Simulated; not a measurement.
Computed with DFT PBE, scalar-relativistic, plane waves, PAW. All cells share a 420 eV cutoff and Γ-centred k meshes spaced at most about 0.3 Å⁻¹ (about 0.25 or finer for metals, 2π included). No spin polarisation.

All energies are static (0 K, no zero-point motion).

Question: Order these relaxed structures of MgSi4N2 by energy, lowest first, with the energy over the lowest of them.
A.

Space group Immm (No. 71). a = 3.562 Å, b = 6.596 Å, c = 8.990 Å, α = 90.00°, β = 90.00°, γ = 90.00°
| atom | site | symmetry | x | y | z |
| --- | --- | --- | --- | --- | --- |
| Mg | 2a | mmm | 0.0000 | 0.0000 | 0.0000 |
| Si | 8l | m.. | 0.5000 | 0.3172 | 0.1782 |
| N | 4h | m2m | 0.5000 | 0.7887 | 0.0000 |

B.

Space group I4/mmm (No. 139). a = 6.042 Å, b = 6.042 Å, c = 5.117 Å, α = 90.00°, β = 90.00°, γ = 90.00°
| atom | site | symmetry | x | y | z |
| --- | --- | --- | --- | --- | --- |
| Mg | 2a | 4/mmm | 0.0000 | 0.0000 | 0.0000 |
| Si | 8j | m2m. | 0.5000 | 0.2274 | 0.0000 |
| N | 4d | -4m2 | 0.0000 | 0.5000 | 0.2500 |

Answer: A (0 meV/atom), B (224 meV/atom). Counting Mg or Si atoms around N (for each partner element, those within 1.25 times its shortest distance or 1.15 times the sum of covalent radii, where it is the nearest in units of that sum or under 1.3): A has N 4; B has N 4. A holds Si–Si nets (shortest 2.37 Å); B holds Si–Si units of three or more atoms (shortest 2.33 Å). Both come from invented guesses.

Cells relaxed within their symmetry can be saddle points. Some candidate types were left out of the draw beforehand, so a known form may be missing.
